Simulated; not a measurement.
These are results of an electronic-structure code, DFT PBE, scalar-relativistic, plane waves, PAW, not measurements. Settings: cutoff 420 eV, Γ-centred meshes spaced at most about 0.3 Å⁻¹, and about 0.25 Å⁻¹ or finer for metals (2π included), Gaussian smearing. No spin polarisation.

These are static total energies at zero pressure.

Two relaxed structures of GeSb3O2:

A.

```yaml
crystal:
  lattice:
    - [3.19510, 0.00000, 0.00000]
    - [0.00000, 3.19510, 0.00000]
    - [0.00000, 0.00000, 13.45804]
  atoms:
    - { symbol: Ge, position: [0.00000, 0.00000, 0.50000] }
    - { symbol: Sb, position: [0.50000, 0.50000, 0.22742] }
    - { symbol: Sb, position: [0.50000, 0.50000, 0.77258] }
    - { symbol: Sb, position: [0.50000, 0.50000, 0.00000] }
    - { symbol: O, position: [0.50000, 0.50000, 0.50000] }
    - { symbol: O, position: [0.00000, 0.00000, 0.00000] }
```

B.

```yaml
crystal:
  lattice:
    - [3.23537, 0.00000, 0.00000]
    - [0.00000, 3.23537, 0.00000]
    - [0.00000, 0.00000, 11.74282]
  atoms:
    - { symbol: Ge, position: [0.50000, 0.50000, 0.09236] }
    - { symbol: Sb, position: [0.00000, 0.00000, 0.57564] }
    - { symbol: Sb, position: [0.00000, 0.00000, 0.31318] }
    - { symbol: Sb, position: [0.50000, 0.50000, 0.85177] }
    - { symbol: O, position: [0.00000, 0.00000, 0.12134] }
    - { symbol: O, position: [0.50000, 0.50000, 0.54570] }
```

Problem. Which form is favoured at zero pressure, and by what margin per atom?

Solution. B is lower, by 20 meV/atom. A has space group P4/mmm (No. 123), 22.9 Å³/atom and no gap on its mesh; B has space group P4mm (No. 99), 20.5 Å³/atom and no gap. The shortest distance is 2.26 Å (Ge–O and Sb–O) in A and 2.25 Å (Sb–O) in B. In A, Ge has 4 O at 2.26 Å; Sb on a site of symmetry 4mm is surrounded by 5 Sb at 3.06–3.20 Å; O on its first site has 4 Ge at 2.26 Å; 2 more sites not described. In B, Ge is surrounded by 4 O at 2.31 Å and 1 Sb at 2.83 Å; Sb on its first site has 4 O at 2.31 Å; around O on its first site lie 1 Sb at 2.25 Å and 4 Ge at 2.31 Å; 3 more sites not described. Both come from invented guesses.

For metals, differences of a few meV/atom aren't resolved. Weakly bound directions are ill-defined at this level, which has no dispersion term (P4/mmm, P4mm), and this can change margins and order among such cells. Spin–orbit coupling, which can matter for Sb, is left out. In P4/mmm, P4mm an odd number of electrons in the primitive cell allows no gap without spin; a larger cell or a magnetic state could open one. Cells relaxed within their symmetry can be saddle points.
